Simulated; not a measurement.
input.yaml

```yaml
crystal:
  lattice:
    - [0.0, 1.8968074496, 1.8968074496]
    - [1.8968074496, 0.0, 1.8968074496]
    - [1.8968074496, 1.8968074496, 0.0]
  atoms:
    - { symbol: Fe, position: [0.0, 0.0, 0.0], spin: 2.936 }
hamiltonian:
  xc: r2scan
  pseudopotentials:
    kind: paw
    paw:
      Fe: "pseudopotentials/Fe.paw"
basis:
  ecutwfc: 500
  fft_grid_basis: typed
kpoints:
  mp_grid: { grid: [17, 17, 17], shift: [0, 0, 0] }
magnetization:
  spin_polarized: true
scf:
  occupations: { method: fermi_dirac, width: 0.05 }
  lower_state_search: "off"
output:
  stress: true
  write_density: true
  write_potential: true
  elf: true
  volumetric_format: npy
```

Terminal output

```
Engine: dft, x86_64-unknown-linux-gnu
Pseudopotentials: kind: paw
Pseudopotential: Fe, paw, valence charge 16, recommended cutoff 500 eV (meta_gga) 
Functional definition: r2SCAN
  parameter k0 = 0.174
  parameter k1 = 0.065
  parameter a1 = 4.9479
  exchange = r2scan_x(k0 = k0, k1 = k1, a1 = a1)
  correlation = r2scan_c
Crystal: 1 atoms, lattice volume = 13.649 Å³
Basis set: ecut = 500 eV, 331 PW (Γ), exchange–correlation on 80×80×80 points (64 copies of the dense FFT grid, shifted against one another)
Bands: 14, of which v1, the nominal top of the filled ones, is band 8 counted from 1 (7 counted from 0)
Symmetry: 48 space group operations
Space group: Fm-3m (ITA 225), of the structure as read, at distance tolerance 2.4e-5 Å
Magnetic group: BNS 225.116 (UNI 1618), of the structure as read, at distance tolerance 2.4e-5 Å
k-points: 165 of 4913
Non-local potential: Fe, projectors of the file, l = 0: 3, l = 1: 2, l = 2: 3, l = 3: 1
PAW form: soft (Blöchl's): semilocal exchange-correlation on the pseudo side does not see the compensation charge
PAW frozen core: Fe, regenerated for the run's functional (the file was generated under x = pbe(κ = 0.804, μ = 0.2195149727645171), c = pbe(β = 0.06672455060314922))
PAW one-centre angular grid: Fe, 590 points (default); XC on 160 Gauss nodes
Initial density: superposition of atomic densities (chi_scale 0.1, normalization cell)
Starting moments: Σ|m| = 2.936 μB on 1 of 1 site
Initial wavefunctions: pseudopotential atomic-orbital guess
Functional: x = r2scan, c = r2scan; τ floored in thin density (d = 2e-4 eV/Å³)
iter 1 solved again at ethr=6.74e-4 eV; its pass at ethr=3.10e-3 eV (dr2=1.08e-1 eV) is discarded
SCF iter   1: F=-4485.581064 eV  HF=-4485.436770 eV  |F-HF|=1.44e-1  |Δ(HF+E_count)|=         —  Δρ=6.31e-2 (↑2.84e-2 ↓6.31e-2)  dr2=1.08e-1  dr2_τ=4.10e-3  dr2_m=2.57e-1  M=2.920 μB ∫|m|=2.995 μB  β_m=1.20  ethr=6.74e-4  ⟨swp⟩=1.0  Hψ=32237  notcnv=0
Mixer restart at iter 1: flushing history
spin-set hold released at iteration 1 (the charge has settled, or the pull on large starting moments outlasts its swing): the magnetisation degrees of freedom join the quasi-Newton model from the next iteration; the mixer history was flushed
SCF iter   2: F=-4485.689490 eV  HF=-4485.523807 eV  |F-HF|=1.66e-1  |Δ(HF+E_count)|=   8.70e-2  Δρ=9.94e-3 (↑9.15e-3 ↓9.94e-3)  dr2=7.75e-3  dr2_τ=6.03e-4  dr2_m=4.33e-3  M=2.875 μB ∫|m|=3.096 μB  β_m=1.20  ethr=6.74e-4  ⟨swp⟩=2.8  Hψ=11221  notcnv=0  κ⁻¹=1.0e0(r=1)
SCF iter   3: F=-4485.702900 eV  HF=-4485.596873 eV  |F-HF|=1.06e-1  |Δ(HF+E_count)|=   7.31e-2  Δρ=7.41e-3 (↑5.42e-3 ↓7.41e-3)  dr2=6.00e-3  dr2_τ=1.97e-4  dr2_m=1.18e-3  M=2.884 μB ∫|m|=3.142 μB  β_m=1.20  ethr=4.84e-5  ⟨swp⟩=2.3  Hψ=11505  notcnv=0  defer=101  κ⁻¹=1.7e-2(r=2)
SCF iter   4: F=-4485.709806 eV  HF=-4485.649186 eV  |F-HF|=6.06e-2  |Δ(HF+E_count)|=   5.23e-2  Δρ=4.37e-3 (↑3.88e-3 ↓4.37e-3)  dr2=2.45e-3  dr2_τ=7.76e-5  dr2_m=3.33e-4  M=2.899 μB ∫|m|=3.169 μB  β_m=1.20  ethr=3.75e-5  ⟨swp⟩=2.0  Hψ=10401  notcnv=0  defer=140  κ⁻¹=1.6e-3(r=3)
SCF iter   5: F=-4485.716235 eV  HF=-4485.713451 eV  |F-HF|=2.78e-3  |Δ(HF+E_count)|=   6.43e-2  Δρ=1.42e-3 (↑5.70e-4 ↓1.42e-3)  dr2=1.45e-4  dr2_τ=8.73e-6  dr2_m=5.73e-5  M=2.922 μB ∫|m|=3.214 μB  β_m=1.20  ethr=1.53e-5  ⟨swp⟩=2.3  Hψ=10553  notcnv=0  defer=144  κ⁻¹=1.1e-4(r=4)
SCF iter   6: F=-4485.716408 eV  HF=-4485.715846 eV  |F-HF|=5.62e-4  |Δ(HF+E_count)|=   2.40e-3  Δρ=8.84e-4 (↑8.84e-4 ↓2.99e-4)  dr2=3.72e-5  dr2_τ=4.33e-7  dr2_m=3.01e-5  M=2.923 μB ∫|m|=3.218 μB  β_m=1.20  ethr=9.04e-7  ⟨swp⟩=2.0  Hψ=8719  notcnv=0  defer=144  κ⁻¹=9.8e-5(r=5)
SCF iter   7: F=-4485.716439 eV  HF=-4485.716216 eV  |F-HF|=2.23e-4  |Δ(HF+E_count)|=   3.70e-4  Δρ=5.16e-4 (↑5.16e-4 ↓2.14e-4)  dr2=1.01e-5  dr2_τ=2.36e-7  dr2_m=1.23e-5  M=2.924 μB ∫|m|=3.221 μB  β_m=1.20  ethr=2.32e-7  ⟨swp⟩=2.2  Hψ=6888  notcnv=0  defer=144  κ⁻¹=1.3e-5(r=6)
SCF iter   8: F=-4485.716459 eV  HF=-4485.716416 eV  |F-HF|=4.30e-5  |Δ(HF+E_count)|=   2.01e-4  Δρ=1.55e-4 (↑1.55e-4 ↓8.44e-5)  dr2=9.77e-7  dr2_τ=3.38e-8  dr2_m=1.22e-6  M=2.924 μB ∫|m|=3.223 μB  β_m=1.20  ethr=6.29e-8  ⟨swp⟩=2.0  Hψ=7082  notcnv=0  defer=144  κ⁻¹=1.5e-6(r=7)
SCF iter   9: F=-4485.716464 eV  HF=-4485.716461 eV  |F-HF|=2.80e-6  |Δ(HF+E_count)|=   4.46e-5  Δρ=3.98e-5 (↑3.15e-5 ↓3.98e-5)  dr2=4.29e-7  dr2_τ=3.46e-9  dr2_m=3.28e-9  M=2.925 μB ∫|m|=3.224 μB  β_m=1.20  ethr=6.11e-9  ⟨swp⟩=2.0  Hψ=7170  notcnv=0  defer=144  κ⁻¹=1.1e-7(r=8)
SCF iter  10: F=-4485.716464 eV  HF=-4485.716463 eV  |F-HF|=9.44e-7  |Δ(HF+E_count)|=   2.09e-6  Δρ=2.04e-5 (↑1.74e-5 ↓2.04e-5)  dr2=1.09e-7  dr2_τ=7.12e-10  dr2_m=8.86e-10  M=2.925 μB ∫|m|=3.224 μB  β_m=1.20  ethr=2.68e-9  ⟨swp⟩=2.4  Hψ=6475  notcnv=0  defer=144  κ⁻¹=2.3e-6(r=8)
SCF iter  11: F=-4485.716464 eV  HF=-4485.716464 eV  |F-HF|=1.82e-7  |Δ(HF+E_count)|=   8.58e-7  Δρ=5.05e-6 (↑5.05e-6 ↓3.60e-6)  dr2=4.87e-10  dr2_τ=5.25e-11  dr2_m=1.88e-9  M=2.925 μB ∫|m|=3.224 μB  β_m=1.20  ethr=6.25e-10  ⟨swp⟩=9.8  Hψ=29100  notcnv=0  κ⁻¹=6.7e-8(r=8)
SCF iter  12: F=-4485.716464 eV  HF=-4485.716464 eV  |F-HF|=7.56e-8  |Δ(HF+E_count)|=   1.17e-7  Δρ=3.52e-6 (↑3.52e-6 ↓2.38e-6)  dr2=2.61e-10  dr2_τ=2.31e-11  dr2_m=8.91e-10  M=2.925 μB ∫|m|=3.225 μB  ethr=3.04e-12  ⟨swp⟩=6.3  Hψ=19831  notcnv=0
SCF 1 converged in 12 iterations: F = -4485.716464 eV  dr2 = 2.61e-10
this state was not tested for a lower state beside it, because the mixer in use, unlike msr1, does not test its closes by its own steps (another_mixer; see scf.mixing.algorithm and scf.lower_state_search)
SCF converged after 12 iterations
Magnetization: 2.9251 μB (9.4625 up, 6.5375 down)
Absolute magnetization: 3.2247 μB (∫|ρ↑−ρ↓|, with the PAW one-centre terms)
Spin contamination: 0.1224 ħ² per cell (⟨S²⟩ above its minimum at these occupations)
Per-site moments (μB) at R_I (Å): [(3.063771824897035, 1.1065274634292894)]
Free energy (F): -4485.716464 eV
Harris-Foulkes:  -4485.716464 eV  (|F-HF|=7.56e-8)
Internal energy: -4485.710056 eV  (E = F + TS)
E sigma→0 (E₀):  -4485.713260 eV
Entropy (-TS):   -0.006408 eV (-6.408 meV/atom)
Fermi energy:    15.370704 eV
--- Per-component energies (eV) ---
  E_band       = -291.174585
  E_kinetic    = 344.004342
  E_local      = -2287.434500  (includes V_loc(G=0)·N_el)
  E_nonlocal   = 225.215338
  E_hartree    = 951.688371
  E_xc         = -111.311036
  E_vxc        = -165.194364  (∫ρ·V_xc dr)
  E_paw        = -1379.995719  (= ΣΔE_a)
  E_vpaw       = -323.038192  (= ΣTr[D̂ρ^β])
  E_aug_tail   = 0.000280  (compensation charges beyond the density's cutoff)
  E_vtau       = 11.896631  (kinetic-family band-sum trace: ∫τ·v_τ [+ j·A + Jᵃ·Aᵃ] dr)
  E_ewald      = -2227.587656
  E_core_change = -0.289475  (= ΣΔE_core)
  E_smearing   = -0.006408  (= −TS)
  E_closure    = 0.000000  (closes the sum)
  Σ components = -4485.716464   (vs F -4485.716464, Δ=0.00e0)
--- Stress (GPa, compression-positive) ---
      -15.074587      -0.000000       0.000000
       -0.000000     -15.074587       0.000000
        0.000000       0.000000     -15.074587
  P = ⅓ Tr σ = -15.0746 GPa (-150.746 kbar)
--- Band table (eV; the first three rows and the last of 330) ---
  k-point 0 ↑: bands = ["-77.5412", "-42.0971", "-42.0971", "-42.0971", "6.8878", "11.8114", "11.8114", "11.8114", "12.4908", "12.4908", "36.0582", "39.3008", "39.3008", "39.3008"]
  k-point 1 ↑: bands = ["-77.5401", "-42.1042", "-42.0981", "-42.0981", "7.0098", "11.7841", "11.8383", "11.8383", "12.4806", "12.4806", "35.6533", "37.8769", "39.0054", "39.0054"]
  k-point 2 ↑: bands = ["-77.5371", "-42.1243", "-42.1010", "-42.1010", "7.3681", "11.7137", "11.9022", "11.9022", "12.4664", "12.4664", "33.7387", "36.9832", "38.4508", "38.4508"]
  k-point 164 ↓: bands = ["-72.8339", "-37.6334", "-37.6167", "-37.5473", "13.4722", "13.9900", "14.2032", "17.0659", "17.7709", "22.2553", "23.4054", "25.5674", "26.4766", "41.9143"]
```

Command:

```sh
dft run input.yaml --threads 1 --pin off --max-ram 3584MiB --backend cpu --events-out ev --progress --plain --runs-dir out
```

On 1 thread of Intel(R) Xeon(R) Platinum 8259CL CPU @ 2.50GHz (Skylake/Cascade Lake) (shared host) this took about 15 s of wall time and 15 s of CPU time.
